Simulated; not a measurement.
The calculation used DFT PBE, scalar-relativistic, plane waves, PAW. Settings: cutoff 420 eV, Γ-centred meshes spaced at most about 0.3 Å⁻¹, and about 0.25 Å⁻¹ or finer for metals (2π included), Gaussian smearing. No spin polarisation.

Each guess is relaxed in cell and atoms at zero pressure, on a coarse mesh first where it starts far from rest and then on a converged one. The steps can't lower the symmetry of the start, but it can rise. Energies are static (0 K, no zero-point motion).

Two unrelaxed guesses for GeSb3O2:

A.

```xyz
6
Lattice="3.8501 0.0000 0.0000 0.0000 3.8501 0.0000 0.0000 0.0000 8.4979" Properties=species:S:1:pos:R:3 pbc="T T T"
Ge    0.0000    0.0000    0.0000
Sb    1.9251    1.9251    0.0000
Sb    0.0000    1.9251    3.2589
Sb    1.9251    0.0000    5.2389
O     0.0000    1.9251    6.2587
O     1.9251    0.0000    2.2392
```

B.

```xyz
6
Lattice="3.5372 0.0000 0.0000 0.0000 3.5372 0.0000 0.0000 0.0000 12.3477" Properties=species:S:1:pos:R:3 pbc="T T T"
Ge    1.7686    1.7686    1.8717
Sb    0.0000    0.0000    8.0439
Sb    0.0000    0.0000    4.0670
Sb    1.7686    1.7686   10.5229
O     0.0000    0.0000    0.2977
O     1.7686    1.7686    6.0662
```

Task: Where do they end, and which end is lower?

Result: B ends lower, by 134 meV/atom. A: P-4m2 at 21.0 Å³/atom → P-4m2 at 23.1 Å³/atom; B: P4mm at 25.7 Å³/atom → P4mm at 20.5 Å³/atom. The shortest distance is 1.96 Å (Sb–O) in the end of A and 2.25 Å (Sb–O) in the end of B. The end of A holds Sb–Sb nets (shortest 2.98 Å); in the end of B the shortest Sb–Sb distance is 3.08 Å, near bonding range too. End of A. Conventional cell: a = 4.174 Å, c = 7.953 Å. Ge has 4 O at 2.77 Å and 4 Sb at 2.95 Å; Sb on a site of symmetry -4m2 has 4 O at 2.77 Å and 4 Ge at 2.95 Å; O has 1 Sb at 1.96 Å, 2 Ge at 2.77 Å and 2 Sb at 2.77 Å; 1 more site not described. End of B. Conventional cell: a = 3.235 Å, c = 11.743 Å. Ge has 4 O at 2.31 Å and 1 Sb at 2.83 Å; Sb on its first site is surrounded by 4 O at 2.31 Å; around O on its first site lie 1 Sb at 2.25 Å and 4 Ge at 2.31 Å; 3 more sites not described.

Ends held by symmetry can be saddle points. Weakly bound directions are ill-defined at this level, which has no dispersion term (P4mm), and this can change margins and order among such cells. Spin–orbit coupling, which can matter for Sb, is left out. In P4mm, P-4m2 an odd number of electrons in the primitive cell allows no gap without spin; a larger cell or a magnetic state could open one.
